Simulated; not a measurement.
**Stability of a relaxed cell of NaAl3Ga**

Atoms and cell were relaxed at zero pressure (26.5 % in volume from the start). The relaxed cell:

```xyz
10
Lattice="2.8201 4.8845 0.0000 -2.8201 4.8845 0.0000 0.0000 0.0000 7.2991" Properties=species:S:1:pos:R:3 pbc="T T T"
Ga    0.0000    3.2563    3.6495
Ga    0.0000    6.5127    3.6495
Al    0.0000    4.8845    1.3960
Al    1.4100    2.4423    1.3960
Al   -1.4100    2.4423    1.3960
Al   -1.4100    2.4423    5.9031
Al    1.4100    2.4423    5.9031
Al    0.0000    4.8845    5.9031
Na    0.0000    0.0000    0.0000
Na    0.0000    0.0000    3.6495
```

Space group P6/mmm (No. 191); conventional cell a = 5.640 Å, b = 5.640 Å, c = 7.299 Å, α = 90.00°, β = 90.00°, γ = 120.00°.

Computed with plane-wave PAW DFT: PBE, 420 eV cutoff, 7×7×6 Γ-centred mesh, fermi-dirac occupations of width 0.100 eV. Spin: none; no U, no spin-orbit coupling.

Question: Where does it lie against the elements?

Answer: 0.073 eV an atom at 0 K against the elements' lowest computed crystals and the free molecules of gases, with no empirical correction.

Question: Is it stable against splitting into other phases?

Answer: Among the phases that we computed and relaxed alike, the lowest mixture with other formulas is 60 % Al + 15 % Na + 25 % NaGa₄ (shares of atoms). The cell lies 110 meV an atom above it, so it would gain by splitting into them.

The start was: a known structure type with other elements put in, at an estimated volume. An invented cell need not be a known compound.

Caveats: differences under 20 meV an atom lie within the error of meshes and cutoff; the relaxation keeps the start's symmetry, so a distorted cell may lie lower.

Run time: the run behind this (10 atoms in its input) took 92 s of wall time on 2 threads of Intel Xeon Platinum 8559C (Emerald Rapids), with a peak memory of 0.66 GiB. Command: `dft run input.yaml --threads 2 --pin off --max-ram 2560MiB --backend cpu --events-out ev --progress --plain --runs-dir out`. The host was shared, so the time is rough. The program was a development build.
